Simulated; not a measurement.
Level of theory: DFT PBE, scalar-relativistic, plane waves, PAW. Settings: cutoff 420 eV, Γ-centred meshes spaced at most about 0.3 Å⁻¹, and about 0.25 Å⁻¹ or finer for metals (2π included), Gaussian smearing. No spin polarisation.

These are static total energies at zero pressure.

Compare these two cells of Y2F, each relaxed at this level.

1.

Space group Pbcn (No. 60). a = 5.673 Å, b = 7.495 Å, c = 6.342 Å, α = 90.00°, β = 90.00°, γ = 90.00°
```tsv
atom	site	symmetry	x	y	z
Y	8d	1	0.2544	0.3710	0.5742
F	4c	.2.	0.0000	0.3636	0.2500
```

2.

Space group P3m1 (No. 156). a = 3.839 Å, b = 3.839 Å, c = 5.998 Å, α = 90.00°, β = 90.00°, γ = 120.00°
```json
{"atom": "Y", "site": "1c", "symmetry": "3m.", "x": "0.6667", "y": "0.3333", "z": "0.4372"}
{"atom": "Y", "site": "1b", "symmetry": "3m.", "x": "0.3333", "y": "0.6667", "z": "0.9204"}
{"atom": "F", "site": "1b", "symmetry": "3m.", "x": "0.3333", "y": "0.6667", "z": "0.4889"}
```

Question: Which would you expect to be lower, and how large is the difference?

Answer: Cell 2 is lower, by 23 meV/atom. Cell 1 has space group Pbcn (No. 60), 22.5 Å³/atom and no gap on its mesh; cell 2 has space group P3m1 (No. 156), 25.5 Å³/atom and no gap. Counting F atoms around Y (those within 1.25 times the shortest such distance or 1.15 times the sum of covalent radii, 1.27 where that leaves under three; a slash parts the counts of unlike sites), cell 1 has Y 3 and cell 2 has Y 1/3. The lower one is the more open, so pressure narrows the difference. In cell 1, Y is surrounded by 2 F at 2.51 Å, 1 F at 2.70 Å and 12 Y at 3.50–3.75 Å; F has 4 Y at 2.51 Å and 2 Y at 2.70 Å. In cell 2, Y on its first site has 3 F at 2.24 Å and 12 Y at 3.65–3.84 Å; Y on its second site has 1 F at 2.59 Å, 1 F at 3.41 Å and 12 Y at 3.65–3.84 Å; F is surrounded by 3 Y at 2.24 Å and 1 Y at 2.59 Å. Both come from invented guesses. The lowest form computed isn't among them: it has the cuprite type, space group Pn-3m (No. 224), 24.9 Å³/atom and lies 114 meV/atom below the best shown.

For metals, differences of a few meV/atom aren't resolved. In P3m1 an odd number of electrons in the primitive cell allows no gap without spin; a larger cell or a magnetic state could open one. A magnetic state wasn't ruled out in cells without spin, among them P3m1. Cells relaxed within their symmetry can be saddle points. Some candidate types were left out of the draw beforehand, so a known form may be missing.
